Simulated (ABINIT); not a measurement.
A calculation with ABINIT 10.8.3 (patched build) of GaAs (native input, structure typed inline):

The input run.abi:

```
# Pseudopotentials
pp_dirpath "./"
pseudos "Ga.GGA_PBE-JTH.xml, As.GGA_PBE-JTH.xml"

# Structure
acell 10.310965037 6.0759869007 6.0759869007
rprim
     1.0000000000     0.0000000000     0.0000000000
     0.0000000000     0.7633122469     0.6460297313
     0.0000000000    -0.7633122469     0.6460297313
ntypat 2
znucl 31 33
natom 2
typat 1 2
xred
     0.0000000000     0.1380064600     0.1380064600
     0.0000000000     0.6942999900     0.6942999900
chkprim 0
chksymtnons 0
tolsym 1.0e-6

# Plane-wave basis
ecut 17.0
pawecutdg 34.0
pawxcdev 0
pawovlp 30

# k points
kptopt 1
ngkpt 5 8 8
nshiftk 1
shiftk 0.0 0.0 0.0

# Exchange and correlation
ixc 11

# Bands and occupations
nband 18
occopt 3
tsmear 0.05 eV

# SCF cycle
nstep 100
tolvrs 1.0e-9

# Output
iomode 3
prtwf 0
prteig 0
prtebands 0
enunit 1
prtden 1
prtvha 1
prtvclmb 1
prtpot 1
```

Potentials or basis: JTH PAW PBE v2.0.

Command:

```sh
$ abinit run.abi > log 2>&1
```

The cell was built by a generator and needn't be a form met in nature.

Write the same calculation in another form: ASE script, structure typed inline.

As run:

File run.py:

```python
import json, os
import numpy as np
from ase.units import GPa
from ase.calculators.abinit import Abinit, AbinitProfile
from ase import Atoms

atoms = Atoms(['Ga', 'As'],
              cell=[[5.45632772, 0.0, 0.0], [0.0, 2.45425787, 2.07716247], [0.0, -2.45425787, 2.07716247]],
              scaled_positions=[[0.0, 0.13800646, 0.13800646], [0.0, 0.69429999, 0.69429999]],
              pbc=True)

profile = AbinitProfile(command='abinit', pp_paths=[os.path.abspath('pseudos')])
params = dict(
    pps='pawxml', xc='PBE',
    chksymtnons=0,
    tolsym=1e-06,
    ecut=462.5936,
    pawecutdg=925.1871,
    pawxcdev=0,
    pawovlp=30,
    kptopt=1,
    ngkpt=[5, 8, 8],
    nshiftk=1,
    shiftk=[0.0, 0.0, 0.0],
    ixc=11,
    nband=18,
    occopt=3,
    tsmear=0.05,
    nstep=100,
    tolvrs=1e-09,
    prtwf=0,
    prtden=0,
)

atoms.calc = Abinit(profile=profile, directory='run', **params)
energy = atoms.get_potential_energy()
forces = atoms.get_forces()
stress = atoms.get_stress()
print(f'energy {energy:.6f} eV')
print('forces (eV/A)')
print(np.round(forces, 5))
print('stress (GPa, Voigt, tension positive)', np.round(stress / GPa, 4))
json.dump(dict(energy=energy, forces=forces.tolist(), stress=stress.tolist(), cell=atoms.cell.tolist(), frac=atoms.get_scaled_positions(wrap=False).tolist()), open('results.json', 'w'))
```

Potentials or basis: JTH PAW PBE v2.0.

Run with:

```sh
$ python run.py
```

Both were run:

|  | native input, structure typed inline | ASE script, structure typed inline |
| --- | --- | --- |
| Pressure | 38.1 GPa | 38.1 GPa |
| Largest force | 12.384 eV/Å | 12.384 eV/Å |
| Band gap on the k mesh | none (metal or under the smearing width) | none (metal or under the smearing width) |

Keys that steer only the numerical path or the files written may differ.

Caveat: the atomic spheres overlap; the pressure on the cell as given is tens of GPa; this functional lacks dispersion, which binds the layers, so the pressure and a relaxed spacing across them are unreliable; forces of over 1 eV/Å show positions far from the minimum, so gaps and moduli don't describe the material at rest.

Time and hardware: two timed runs behind this (PBE single point; inputs of 2 atoms) needed 43 s of wall time each, on one thread of Arm Neoverse V2. The hosts were shared with other jobs, which can slow a run.
